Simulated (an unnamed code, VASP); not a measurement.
Given: the input of a run of VASP 6.6.1 on SiO.

File INCAR:

```
PREC = Accurate
ENCUT = 520
EDIFF = 1E-7
ISMEAR = -1
SIGMA = 0.05
LREAL = F
LASPH = T
NELM = 100
ALGO = Normal
ISIF = 2
LWAVE = F
LCHARG = T
GGA = PE
LELF = T
LVHAR = T
NBANDS = 12
```

Contents of KPOINTS:

```
regular mesh
0
Gamma
  9 9 9
```

POSCAR

```
SiO
1.0
    2.8069700000      0.0000000000      0.0000000000
    0.0000000000      2.8069700000      0.0000000000
    0.0000000000      0.0000000000      2.8069700000
Si O
1 1
Direct
    0.0192480000      0.0045790000      0.0060680000
    0.4956340000      0.4934490000      0.5078420000
```

Potentials or basis: VASP PAW PBE potentials, release 64 (Si, O).

Launch:

```sh
$ cat potpaw_PBE.64/Si/POTCAR potpaw_PBE.64/O/POTCAR > POTCAR
$ mpirun -np 1 vasp_std > vasp.out
```

Task: Set up the same calculation for the unnamed code. Potentials there: unnamed-code PAW.

Result: As run (the cutoff follows the program's own potentials):

The input input.yaml:

```yaml
crystal:
  lattice:
    - [2.80697, 0.0, 0.0]
    - [0.0, 2.80697, 0.0]
    - [0.0, 0.0, 2.80697]
  atoms:
    - { symbol: Si, position: [0.019248, 0.004579, 0.006068] }
    - { symbol: O, position: [0.495634, 0.493449, 0.507842] }
hamiltonian:
  xc: pbe
  pseudopotentials: { kind: paw }
kpoints:
  mp_grid: { grid: [9, 9, 9] }
scf:
  occupations: { method: fermi_dirac, width: 0.05 }
output:
  forces: true
  stress: true
  eigenvalues: true
```

Potentials or basis: unnamed-code PAW.

Command:

```bash
$ dft run input.yaml --threads 1 --pin off --max-ram 3584MiB --backend cpu --events-out ev --progress --plain --runs-dir out
```

Both were run:

|  | VASP | unnamed code | unnamed code less VASP |
| --- | --- | --- | --- |
| gap on the k mesh at the Fermi level (eV) | none | none | - |
| pressure (GPa) | 0.0 | 0.1 | +0.06 |
| largest component of the traceless stress (GPa) | 0.21 | 0.22 | +0.001 |
| rms of the force components (eV/Å) | 0.310 | 0.312 | +0.0018 |

Atom by atom the forces differ by 0.002 eV/Å (rms over components). A gap of «none» marks a metal or a gap that the smearing closes. With one functional, cell and mesh, what is left measures potentials, basis and numerics.

Caveats: the pressure holds a Pulay correction of +0.5 GPa for the finite cutoff (unnamed code).

How long it took:

|  | VASP | unnamed code |
| --- | --- | --- |
| wall time | not given | 3.9 s |
| run on | 1 core | 1 thread |
| processor | Intel Xeon Platinum 8488C (Sapphire Rapids) | Intel Xeon at 2.3 GHz |
| launch command | `mpirun -np 1 vasp_std > vasp.out` | `dft run input.yaml --threads 1 --pin off --max-ram 3584MiB --backend cpu --events-out ev --progress --plain --runs-dir out` |

Each run was timed once on a shared host, so it is rough. A run may also have computed things that aren't shown. The unnamed code was a development build.
